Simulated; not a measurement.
The calculation used DFT PBE, scalar-relativistic, plane waves, PAW. Cutoff 420 eV, Γ-centred 8×8×8 mesh (8-atom cell), Gaussian smearing of 0.10 eV, no spin polarisation.

The zero of energy is the elements' standard structures at the same level; no fitted shifts are applied.

Problem. Find a candidate cubic metal made of Ge and Li, with a formation energy near −0.15 eV/atom and a density near 3.99 g/cm³, in a cell of 8 atoms.

Solution. LiGe, space group P2_13 (No. 198). Li has 7 Ge at 2.60–2.77 Å and 6 Li at 3.14 Å; Ge has 7 Li at 2.60–2.77 Å and 6 Ge at 3.14 Å.

```cif
data_structure
_symmetry_space_group_name_H-M 'P2_13'
_symmetry_Int_Tables_number 198
_cell_length_a 5.0969
_cell_length_b 5.0969
_cell_length_c 5.0969
_cell_angle_alpha 90.000
_cell_angle_beta 90.000
_cell_angle_gamma 90.000
_cell_volume 132.41
loop_
_atom_site_label
_atom_site_type_symbol
_atom_site_symmetry_multiplicity
_atom_site_Wyckoff_symbol
_atom_site_fract_x
_atom_site_fract_y
_atom_site_fract_z
_atom_site_occupancy
Li1 Li 4 a 0.14844 0.35156 0.64844 1
Ge1 Ge 4 a 0.85405 0.64595 0.35405 1
```

- Volume per atom: 16.55 Å³
- Density: 3.99 g/cm³
- Energy over the elements: −0.15 eV/atom
- Gap on the 8×8×8 mesh of the 8-atom cell: 0 eV (a metal)

It was reached by relaxing an invented guess, and it needn't be the stable form of this composition. The answer needn't be unique; the calculation gave this one.

A structure relaxed within its symmetry needn't be a true minimum.

Wall times with 8 atoms in the input, where recorded: PBE single point, 3.7 s; PBE cell relaxation (2 runs), 25 to 78 s each. They ran on one thread of Intel Xeon Platinum 8488C (Sapphire Rapids). Launch command: `dft run input.yaml --threads 1 --pin off --max-ram 2048MiB --backend cpu --events-out ev --progress --plain --runs-dir out`. The times give a sense of scale, and aren't a controlled comparison. The hosts were shared with other jobs. The program was a development build.
